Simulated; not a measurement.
The calculation used an electronic-structure code, DFT PBE, scalar-relativistic, plane waves, PAW. Settings: cutoff 420 eV, Γ-centred meshes spaced at most about 0.3 Å⁻¹, and about 0.25 Å⁻¹ or finer for metals (2π included), Gaussian smearing. No spin polarisation.

Temperature and zero-point effects are left out.

Task: Which of these relaxed structures of BeB is the lowest in energy?
1.

```
CELL_PARAMETERS angstrom
2.39675 0.00000 0.00000
0.00000 2.39675 0.00000
0.00000 0.00000 2.39675
ATOMIC_POSITIONS crystal
Be 0.00000 0.00000 0.00000
B 0.50000 0.50000 0.50000
```

2.

```
CELL_PARAMETERS angstrom
1.96139 0.00000 0.00000
-0.98069 1.69861 0.00000
0.00000 0.00000 5.06949
ATOMIC_POSITIONS crystal
Be 0.00000 0.00000 0.50000
B 0.00000 0.00000 0.00000
```

3.

```
CELL_PARAMETERS angstrom
2.27359 0.00000 0.00000
-1.13679 1.96899 0.00000
0.00000 0.00000 9.46931
ATOMIC_POSITIONS crystal
Be 0.00000 0.00000 0.66578
Be 0.00000 0.00000 0.00000
Be 0.00000 0.00000 0.33422
B 0.33333 0.66667 0.83404
B 0.33333 0.66667 0.16596
B 0.66667 0.33333 0.50000
```

Result: 3. The next of these, cell 1, lies 62 meV/atom higher. Forms: cell 3 P-6m2; cell 1 caesium chloride type, Pm-3m; cell 2 P6/mmm. Counting B atoms around Be (those within 1.25 times the shortest such distance or 1.15 times the sum of covalent radii; the shortest distance is added where it exceeds 1.18 times the sum of covalent radii): cell 3 has Be 6; cell 1 has Be 8; cell 2 has Be 2 from 2.5 Å. Cell 2 holds B–B nets (shortest 1.96 Å) (bonds between like non-metal atoms; other contacts aren't counted). All come from invented guesses. Shaken at random and relaxed again, cell 3 falls into a cell with space group P-6m2 (No. 187), 0.47 eV/atom lower and the lowest form computed, so it is a saddle point or a shallow minimum. Even the lowest of the cells shown lies +0.64 eV/atom against the elements.

Weakly bound directions are ill-defined at this level, which has no dispersion term (P6/mmm), and this can change margins and order among such cells. Cells without such a test can be saddle points. Some types were kept out of the candidates beforehand, so the set may lack a known form.
